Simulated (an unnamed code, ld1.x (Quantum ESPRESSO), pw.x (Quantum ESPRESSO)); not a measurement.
# From atom to crystal: TM potential for osmium (Os)

- Element: Os
- Generator: ld1.x (Quantum ESPRESSO) 7.5
- Type: norm-conserving Troullier–Martins (Kleinman–Bylander form)
- Functional: PBE
- Relativity: scalar-relativistic
- Frozen core: [Xe] 4f14
- Valence charge: 8
- Reference configuration: 5d6 6s2 6p0
- Partial waves: 6p (bound, empty): rc 3.55 bohr; 5d (bound): rc 2.00 bohr; 6s (bound): rc 2.50 bohr
- Local potential: the s channel
- Core correction: a·sin(br)/r model core inside 2.18 bohr

Crystal test: fcc Os in pw.x 7.5, no spin, 15³ k-points, Fermi–Dirac smearing 0.01 Ry, cutoffs 50/200 Ry. The reference is all-electron LAPW (unnamed code) with the same functional, mesh and smearing; V0 and B0 come from Birch–Murnaghan fits to the pressures at five volumes. Errors are pseudo minus all-electron; Δ is the rms difference of the E(V) curves that follow from these fits, minima aligned, over ±6 % about the mean V0. Mesh and smearing are coarse, so the numbers serve the comparison and aren't converged zero-temperature values; the lattice is a test structure that the element need not adopt.

All-electron: a0 = 3.856 Å (V0 = 14.34 Å³/atom), B0 = 387.2 GPa.

**Question.** How far does the potential miss the all-electron equation of state?

**Answer.** mean pressure error (GPa): +16.27; a0 (Å): 3.906; a0 error (%): +1.29; B0 error (%): -2.3; Δ (meV/atom): 47.4. The largest radius (3.55 bohr) exceeds half the bond length (2.58 bohr), so the spheres overlap, which is one possible source of error among others. This is a poor potential for the solid.

| V (Å³/atom) | P all-electron (GPa) | P pseudo (GPa) |
| --- | --- | --- |
| 13.607 | 22.98 | 42.84 |
| 13.965 | 10.88 | 28.73 |
| 14.323 | 0.41 | 16.47 |
| 14.681 | -8.65 | 5.83 |
| 15.039 | -16.48 | -3.40 |

**Question.** At the middle volume, how do free energy and pressure move when the wave cutoff is lowered (ecutrho kept at four times it)?

**Answer.**

```
cutoff (Ry)  shift of F (meV/atom)  shift of P (GPa)
         22                +4467.1           -180.01
         30                 +416.4            -29.38
         40                   +9.1             -1.44
```

Input at the middle volume:

```
&control
  calculation='scf', prefix='x', pseudo_dir='./', outdir='./tmp', tstress=.true., disk_io='none'
/
&system
  ibrav=0, nat=1, ntyp=1, ecutwfc=50, ecutrho=200, nbnd=11,
  occupations='smearing', smearing='fd', degauss=0.01
/
&electrons
  conv_thr=1e-09, mixing_beta=0.4, electron_maxstep=70
/
ATOMIC_SPECIES
Os 1.0 Os.UPF
CELL_PARAMETERS angstrom
  0.00000000 1.92753083 1.92753083
  1.92753083 0.00000000 1.92753083
  1.92753083 1.92753083 0.00000000
ATOMIC_POSITIONS crystal
Os 0.0000 0.0000 0.0000
K_POINTS automatic
15 15 15 0 0 0
```

```bash
pw.x < Os.scf.in > Os.scf.out
```

Lines of the output:

```
Message from routine setup:
     using ibrav=0 with symmetry is DISCOURAGED, use correct ibrav instead
     lattice parameter (alat)  =       5.1513  a.u.
     unit-cell volume          =      96.6564 (a.u.)^3
     number of electrons       =         8.00
     number of Kohn-Sham states=           11
     kinetic-energy cutoff     =      50.0000  Ry
     charge density cutoff     =     200.0000  Ry
     scf convergence threshold =      1.0E-09
     Exchange-correlation= PBE
     number of k points=   120  Fermi-Dirac smearing, width (Ry)=  0.0100
     iteration #  1     ecut=    50.00 Ry     beta= 0.40
     total energy              =     -31.64324240 Ry
     estimated scf accuracy    <       0.02305772 Ry
     iteration #  2     ecut=    50.00 Ry     beta= 0.40
     total energy              =     -31.64348835 Ry
     estimated scf accuracy    <       0.00292568 Ry
     iteration #  3     ecut=    50.00 Ry     beta= 0.40
     total energy              =     -31.64397967 Ry
     estimated scf accuracy    <       0.00004820 Ry
     iteration #  4     ecut=    50.00 Ry     beta= 0.40
     total energy              =     -31.64398337 Ry
     estimated scf accuracy    <       0.00000195 Ry
     iteration #  5     ecut=    50.00 Ry     beta= 0.40
     total energy              =     -31.64398375 Ry
     estimated scf accuracy    <       0.00000021 Ry
     iteration #  6     ecut=    50.00 Ry     beta= 0.40
     total energy              =     -31.64398377 Ry
     estimated scf accuracy    <          1.3E-09 Ry
     iteration #  7     ecut=    50.00 Ry     beta= 0.40
     the Fermi energy is    18.7743 ev
!    total energy              =     -31.64398377 Ry
     estimated scf accuracy    <          1.4E-10 Ry
     smearing contrib. (-TS)   =      -0.00327657 Ry
     The total energy is F=E-TS. E is the sum of the following terms:
     one-electron contribution =      15.53807819 Ry
     hartree contribution      =       0.98797976 Ry
     xc contribution           =      -7.88800868 Ry
     ewald contribution        =     -40.27875648 Ry
     convergence has been achieved in   7 iterations
          total   stress  (Ry/bohr**3)                   (kbar)     P=      164.74
     Message from routine punch:
     Nothing written, as per user request (disk_io='none')
```

The run at the middle volume (120 k-points, 7 iterations) took about 8.8 s on one core of a shared host (Neoverse-V1, 32 threads, 247 GiB, load 25).
